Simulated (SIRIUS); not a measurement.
## NbW under changes of volume

One of the cells (19.487 Å³/atom); the others are scaled copies at fixed shape and fractional positions:

```
CELL_PARAMETERS angstrom
0.00000 2.69099 2.69099
2.69099 0.00000 2.69099
2.69099 2.69099 0.00000
ATOMIC_POSITIONS crystal
Nb 0.00000 0.00000 0.00000
W 0.50000 0.50000 0.50000
```

The cell was built by a generator and needn't be a form met in nature.

- Program: SIRIUS 7.10.0
- Functional: PBE
- Potentials or basis: PseudoDojo 0.4.1 PBE standard (scalar relativistic)
- Cutoff: 1127 eV
- Density cutoff: 4507 eV
- k mesh: 9 × 9 × 9
- Occupations: fermi-dirac, width 0.05 eV
- Spin: no spin polarisation

```tsv
volume (Å³/atom)	energy over the lowest point (meV/atom)	pressure (GPa)
17.958	48.58	13.5
18.340	?	?
18.722	5.67	4.9
19.487	0.00	-2.2
19.869	8.90	-5.2
20.251	24.61	-7.9
```

Task: What does the run at 18.340 Å³/atom give?

Result: Energy over the lowest point 21.97 meV/atom; pressure 9.0 GPa.

Worked out: A Birch-Murnaghan fit of order 3 (a polynomial in V^(-2/3)) to the other rows has its minimum at 19.23 Å³/atom with B0 = V·E''(V) = 171 GPa and B' = 4.2. It gives 21.98 meV/atom at 18.340 Å³/atom, against the run's 21.97, and -dE/dV = 8.9 GPa, against 9.0.

Energies are extrapolated to zero smearing.

Time and hardware: 6 timed runs behind this (PBE single point; inputs of 2 atoms) took 73 to 79 s of wall time each (median 76 s), on one thread of Arm Neoverse V1. The hosts were shared with other jobs.
